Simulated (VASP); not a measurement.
Here is a VASP 6.6.1 calculation.

The input INCAR:

```
PREC = Accurate
ENCUT = 520
EDIFF = 1E-7
ISMEAR = 0
SIGMA = 0.1
LREAL = F
LASPH = T
NELM = 80
ALGO = Normal
ISIF = 2
LWAVE = F
LCHARG = F
LDIPOL = T
IDIPOL = 3
DIPOL = 0.5 0.5 0.500
NBANDS = 11
```

The input KPOINTS:

```
Automatic mesh
0
Gamma
  9 9 1
```

Contents of POSCAR:

```
BP
1.0
    3.2413774850      0.0000000000      0.0000000000
   -1.6206887425      2.8071152452      0.0000000000
    0.0000000000      0.0000000000     28.0000000000
B P
1 1
Direct
    0.3333333333      0.6666666667      0.5068214286
    0.6666666667      0.3333333333      0.4931785714
```

Potentials or basis: VASP PAW LDA potentials, release 64 (B, P).

Command:

```bash
$ cat potpaw_LDA.64/B/POTCAR potpaw_LDA.64/P/POTCAR > POTCAR
$ mpirun -np 1 vasp_std > vasp.out
```

Task: What does it give for the largest force?

Result: 1.474 eV/Å.

Task: What does it give for the band gap on the k mesh?

Result: 1.11 eV, direct.

Forces in eV/Å, atoms in the order of the input:
```
B    0.000  0.000 -1.474
P    0.000  0.000  1.474
```

LDA gaps usually lie below the measured ones, often by a third to a half.

The LDA single point behind this (2 atoms in its input) took 28 s of wall time on one MPI rank of Intel Xeon Platinum 8488C (Sapphire Rapids). The host was shared with other jobs.
